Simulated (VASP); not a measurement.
# Nb: surface energy

Nb, slab, 22 atoms in the cell. PBE; PAW potentials Nb_sv (PBE set).

Crystal: Nb, Im-3m; Vacuum (Å): 7; k-point spacing in the plane (1/Å): 0.25; Face: (1 1 1); Atomic planes: 22; Starting cell: bulk cell relaxed first with the same functional.

## Input

INCAR.step1:
```
ALGO     = Normal         # electronic algorithm
EDIFF    = 1E-6           # SCF threshold, eV
ENCUT    = 300            # plane-wave cutoff, eV
GGA      = PE             # functional
ISMEAR   = 1              # smearing method
KPAR     = 4            
LASPH    = True           # aspherical terms in the spheres
LCHARG   = False          # write CHGCAR
LREAL    = False          # projectors in reciprocal space
LWAVE    = False          # write WAVECAR
NELM     = 120            # most SCF steps
PREC     = Accurate       # precision mode
SIGMA    = 0.1            # smearing width, eV
```

INCAR.step2, as INCAR.step1 but for:
```
- EDIFF = 1E-6
+ AMIN = 0.01
+ DIPOL = 0.5 0.5 0.5
+ EDIFF = 1E-7
+ IDIPOL = 3
+ LDIPOL = True
+ LVACPOTAV = True
+ LVHAR = True
```

KPOINTS.step1:
```
Automatic mesh
0
Gamma
  7 7 55
  0 0 0
```

KPOINTS.step2:
```
Automatic mesh
0
Gamma
  7 7 1
  0 0 0
```

POSCAR.step1:
```
Nb
1.0
    4.6745007269      0.0000000000      0.0000000000
   -2.3372503635      4.0482363795      0.0000000000
    2.3372503635      1.3494121265      0.9541784653
Nb
1
Direct
    0.0000000000      0.0000000000      0.0000000000
```

POSCAR.step2:
```
Nb
1.0
    4.6745007269      0.0000000000      0.0000000000
   -2.3372503635      4.0482363795      0.0000000000
    0.0000000000      0.0000000000     27.0377477709
Nb
22
Direct
    0.3333333333      0.1666666667      0.1294486519
    0.0000000000      0.5000000000      0.1647392565
    0.6666666667      0.8333333333      0.2000298611
    0.3333333333      0.1666666666      0.2353204656
    0.0000000000      0.5000000000      0.2706110702
    0.6666666666      0.8333333333      0.3059016748
    0.3333333333      0.1666666666      0.3411922794
    0.0000000000      0.4999999999      0.3764828840
    0.6666666666      0.8333333333      0.4117734885
    0.3333333333      0.1666666666      0.4470640931
    0.0000000000      0.4999999999      0.4823546977
    0.6666666666      0.8333333332      0.5176453023
    0.3333333333      0.1666666666      0.5529359069
    0.9999999999      0.4999999999      0.5882265115
    0.6666666666      0.8333333332      0.6235171160
    0.3333333333      0.1666666665      0.6588077206
    0.9999999999      0.4999999999      0.6940983252
    0.6666666666      0.8333333332      0.7293889298
    0.3333333333      0.1666666665      0.7646795344
    0.9999999999      0.4999999998      0.7999701389
    0.6666666666      0.8333333332      0.8352607435
    0.3333333332      0.1666666665      0.8705513481
```

Commands (each step's output is kept before the next begins):
```
cat potpaw_PBE.64/Nb_sv/POTCAR > POTCAR
cp INCAR.step1 INCAR
cp KPOINTS.step1 KPOINTS
cp POSCAR.step1 POSCAR
mpirun -np 4 vasp_std > vasp.out
rm WAVECAR CHG
cp INCAR.step2 INCAR
cp KPOINTS.step2 KPOINTS
cp POSCAR.step2 POSCAR
mpirun -np 4 vasp_std > vasp.out
```

## Result

- Surface energy, atoms not relaxed (J/m²): 2.67
- Work function, upper and lower face (eV): 3.37, 3.37

Work function: 3.37 eV on both faces.

The planar potential still slopes by 0.15, -0.15 eV/Å in the vacuum, so the vacuum levels hang on where they are read.

Limits: The program found no field-free region and charge left in the vacuum, so the vacuum level is rough; the atoms keep their starting positions, so the number serves for convergence, not as the relaxed result.

VASP 6.6.1 took 321 s on 4 cores (Intel Xeon Platinum 8259CL @ 2.50GHz (Skylake/Cascade Lake)), a shared host.
